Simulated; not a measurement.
# Structure search: one Be₂CdS₃ candidate

Method: DFT PBE, scalar-relativistic, plane waves, PAW. Cutoff 420 eV, Gaussian smearing, Γ-centred meshes. Cell and atoms relax first on a coarse mesh, the cell is then made exact in the group found at 0.06 to 0.08 Å, and last on a converged mesh; the steps can't lower the symmetry of their start. No spin polarisation.

The guess for Be₂CdS₃ was proposed by analogy with related compounds (Cmc2_1, No. 36). Its size is a guess.

```cif
data_structure
_symmetry_space_group_name_H-M 'Cmc2_1'
_symmetry_Int_Tables_number 36
_cell_length_a 11.0000
_cell_length_b 6.3500
_cell_length_c 5.9800
_cell_angle_alpha 90.000
_cell_angle_beta 90.000
_cell_angle_gamma 90.000
_cell_volume 417.70
loop_
_atom_site_label
_atom_site_type_symbol
_atom_site_symmetry_multiplicity
_atom_site_Wyckoff_symbol
_atom_site_fract_x
_atom_site_fract_y
_atom_site_fract_z
_atom_site_occupancy
Be1 Be 8 b 0.83300 0.33500 0.00000 1
Cd1 Cd 4 a 0.00000 0.83300 0.99500 1
S1 S 8 b 0.65500 0.18000 0.88500 1
S2 S 4 a 0.00000 0.14500 0.89000 1
```

Energies over the elements count from the elements' standard structures at the same level, with no fitted energy shifts.

Question: What does it relax into?

Answer: The symmetry stays Cmc2_1 (No. 36). The volume per atom grows by 0.8 %, from 17.4 to 17.5 Å³. The shortest distance goes from 2.07 Å (Cd–S) to 2.12 Å (Be–S). Conventional cell: a = 11.039 Å, b = 6.383 Å, c = 5.973 Å. Be is surrounded by 4 S at 2.12–2.14 Å; Cd has 4 S at 2.55–2.56 Å; S on a site of symmetry 1 has 3 Be at 2.12–2.14 Å and 1 Cd at 2.55 Å; S on a site of symmetry m is surrounded by 2 Be at 2.12 Å and 2 Cd at 2.55–2.56 Å.

Space group Cmc2_1 (No. 36). a = 11.039 Å, b = 6.383 Å, c = 5.973 Å, α = 90.00°, β = 90.00°, γ = 90.00°
```csv
atom,site,symmetry,x,y,z
Be,8b,1,0.3269,0.1586,0.4955
Cd,4a,m..,0.5000,0.6784,0.5007
S,8b,1,0.6925,0.8560,0.6388
S,4a,m..,0.5000,0.2835,0.5758
```

Question: How does it come out in energy, and is it a metal?

Answer:

| Property | Result |
| --- | --- |
| Energy over the elements | −0.900 eV/atom |
| Gap on the 4×4×4 mesh of the 12-atom cell | 3.08 eV |

Whether it is stable depends on the other phases of the system, which aren't compared here.

The last run used Gaussian smearing of 0.02 eV. Kohn–Sham gaps at this level usually fall short of measured ones. The reference form of S is held partly by dispersion forces, which this level lacks. A later test with randomly moved atoms came back to the same energy, though modes that don't fit the test's cell weren't probed.

Of two of the runs behind this (PBE cell relaxation; inputs of 12 atoms), the shorter took 32 s of wall time and the longer 81 s, on one thread of Arm Neoverse V1. Launch command: `dft run input.yaml --threads 1 --pin off --max-ram 2560MiB --backend cpu --events-out ev --progress --plain --runs-dir out`. The hosts were shared, and the program was a development build.
